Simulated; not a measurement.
Structure: CaClBr (Janus 1T monolayer), at its r2SCAN minimum. In-plane lattice: a = 4.174 Å, b = 4.174 Å, γ = 120.0°; thickness between the outer nuclei 2.96 Å. Around Ca lie 3 Cl at 2.77 Å and 3 Br at 2.89 Å; around Cl lie 3 Ca at 2.77 Å; around Br lie 3 Ca at 2.89 Å.

```cif
data_structure
_symmetry_space_group_name_H-M 'P 1'
_symmetry_Int_Tables_number 1
_cell_length_a 4.1736
_cell_length_b 4.1736
_cell_length_c 30.4298
_cell_angle_alpha 90.000
_cell_angle_beta 90.000
_cell_angle_gamma 120.000
_cell_volume 459.03
loop_
_atom_site_label
_atom_site_type_symbol
_atom_site_fract_x
_atom_site_fract_y
_atom_site_fract_z
_atom_site_occupancy
Ca1 Ca 0.00000 0.00000 0.29842 1
Cl1 Cl 0.33333 0.66667 0.34301 1
Br1 Br 0.66667 0.33333 0.24585 1
```
Periodic in the plane only; c spans the vacuum.

3 runs of the program on this cell differ in the functional (and in the settings that go with it). Levels are in eV from each run's valence top; v1 is the last filled band, c1 the first empty one.

Run A, mean stress +0.2 N/m (compression positive):
```tsv
point	v2	v1	c1	c2
Γ	0.00	0.00	6.72	7.52
M	-0.45	-0.42	6.64	8.43
K	-0.84	-0.48	7.77	7.80
```

Run B, mean stress +0.4 N/m (compression positive):
```tsv
point	v2	v1	c1	c2
Γ	0.00	0.00	5.51	5.90
M	-0.42	-0.40	5.21	6.73
K	-0.76	-0.45	6.16	6.22
```

Run C, mean stress 0.0 N/m (compression positive):
```tsv
point	v2	v1	c1	c2
Γ	0.00	0.00	7.89	8.66
M	-0.47	-0.43	7.73	9.60
K	-0.87	-0.49	8.91	8.93
```

**Question.** Match the runs to PBE, HSE06, r2SCAN0.

**Answer.** A is HSE06, B is PBE, C is r2SCAN0. In order of the gap: PBE 5.21, HSE06 6.64, r2SCAN0 7.73 eV.

The calculation is spin-unpolarised, and the structure need not be a phase that has been made.

Spin-orbit coupling is left out.

The stress of a hybrid is loosely converged in these runs.

The meshes of the hybrids are coarse, so their gaps aren't converged to the digits shown.

For some runs the program warns that the potential is rough where the density is thin, which bears on empty states near the vacuum.

Wall-clock times with 3 atoms in the input: PBE band structure, 8.4 s; PBE relaxation, 11 s; r2SCAN relaxation, 32 s; HSE06 single point, 2.2 min; r2SCAN0 single point, 3.8 min. They ran on 4 threads of AMD EPYC 7R43 (Zen 3). Launch command: `dft run input.yaml --threads 4 --pin off --max-ram 5529MiB --backend cpu --events-out ev --progress --plain --runs-dir out`. This isn't a like-for-like benchmark. The hosts were shared, and the program was a development build.
